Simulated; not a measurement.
SiS2 in the CdI2 structure, relaxed with r2SCAN+rVV10: the symmetry is P-3m1 (No. 164, trigonal); conventional cell a = 3.281 Å, c = 5.893 Å, 18.31 Å³ an atom. Si is surrounded by 6 S at 2.31 Å; S is surrounded by 3 Si at 2.31 Å. One-shot G0W0@PBE on a 6×6×2 mesh (contour deformation, no spin-orbit coupling), from a PBE gap of 1.400 eV over the mesh points (the G0W0 gap is indirect on the mesh); the number N of bands summed and the screening cutoff rise together. (Calculated; spin-unpolarised; the phase may be known or hypothetical.)

```csv
N,cutoff (eV),1000/N,G0W0 gap (eV)
97,80,10.309,2.303
214,140,4.673,2.418
```

**Lay a straight line in 1000/N through these rows.** The slope is -0.0204 eV per unit of 1000/N and the intercept 2.513 eV.

**Predict the gap at N = 387 (210 eV).** 2.513 + (-0.0204) × 2.584 = 2.460 eV; the run gives 2.472 eV, +0.012 eV from the line.

**With that run's result added, what limit do the last two rows suggest?** Their slope is (2.472 − 2.418)/(2.584 − 4.673) = -0.0258, which meets 1/N = 0 at 2.54 eV, against 2.513 eV from the first line. The slope steepens, so 1/N isn't yet asymptotic and the true limit probably lies higher still; the k mesh isn't extrapolated.

Cost: 3 timed runs behind this (inputs of 3 atoms) took 9 s to 2.7 min of wall time each, on 2 threads of Arm Neoverse V2. Launch command: `dft run input.yaml --threads 2 --pin off --max-ram 3686MiB --backend cpu --events-out ev --progress --plain --runs-dir out`. The hosts were shared, and the program was a development build.
